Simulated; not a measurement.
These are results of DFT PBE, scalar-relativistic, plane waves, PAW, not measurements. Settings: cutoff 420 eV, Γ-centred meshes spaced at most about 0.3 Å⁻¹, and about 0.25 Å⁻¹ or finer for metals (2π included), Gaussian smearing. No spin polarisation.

These are static total energies at zero pressure.

Two forms of TiZn4N were relaxed alike.

A.

```cif
data_structure
_symmetry_space_group_name_H-M 'P4/nmm:1'
_symmetry_Int_Tables_number 129
_cell_length_a 2.9251
_cell_length_b 2.9251
_cell_length_c 19.4208
_cell_angle_alpha 90.000
_cell_angle_beta 90.000
_cell_angle_gamma 90.000
_cell_volume 166.17
loop_
_atom_site_label
_atom_site_type_symbol
_atom_site_symmetry_multiplicity
_atom_site_Wyckoff_symbol
_atom_site_fract_x
_atom_site_fract_y
_atom_site_fract_z
_atom_site_occupancy
Ti1 Ti 2 c 0.00000 0.50000 0.94618 1
Zn1 Zn 2 c 0.50000 0.00000 0.82742 1
Zn2 Zn 2 c 0.00000 0.50000 0.73839 1
Zn3 Zn 2 c 0.00000 0.50000 0.54819 1
Zn4 Zn 2 c 0.00000 0.50000 0.35616 1
N1 N 2 c 0.50000 0.00000 0.94644 1
```

B.

```cif
data_structure
_symmetry_space_group_name_H-M 'I4/mmm'
_symmetry_Int_Tables_number 139
_cell_length_a 2.8718
_cell_length_b 2.8718
_cell_length_c 20.3683
_cell_angle_alpha 90.000
_cell_angle_beta 90.000
_cell_angle_gamma 90.000
_cell_volume 167.98
loop_
_atom_site_label
_atom_site_type_symbol
_atom_site_symmetry_multiplicity
_atom_site_Wyckoff_symbol
_atom_site_fract_x
_atom_site_fract_y
_atom_site_fract_z
_atom_site_occupancy
Ti1 Ti 2 a 0.00000 0.00000 0.00000 1
Zn1 Zn 4 e 0.00000 0.00000 0.20386 1
Zn2 Zn 4 e 0.50000 0.50000 0.11353 1
N1 N 2 b 0.50000 0.50000 0.00000 1
```

Task: Which form is favoured at zero pressure, and by what margin per atom?

Result: A is lower, by 107 meV/atom. A has space group P4/nmm (No. 129), 13.8 Å³/atom and no gap on its mesh; B has space group I4/mmm (No. 139), 14.0 Å³/atom and no gap. Counting Ti or Zn atoms around N (for each partner element, those within 1.25 times its shortest distance or 1.15 times the sum of covalent radii, where it is the nearest in units of that sum or under 1.3; a plus sign parts groups by distance over the sum of covalent radii), A has N 5+1 and B has N 4+2. Both come from invented guesses.

A magnetic state wasn't ruled out in cells without spin, among them I4/mmm. Cells relaxed within their symmetry can be saddle points.
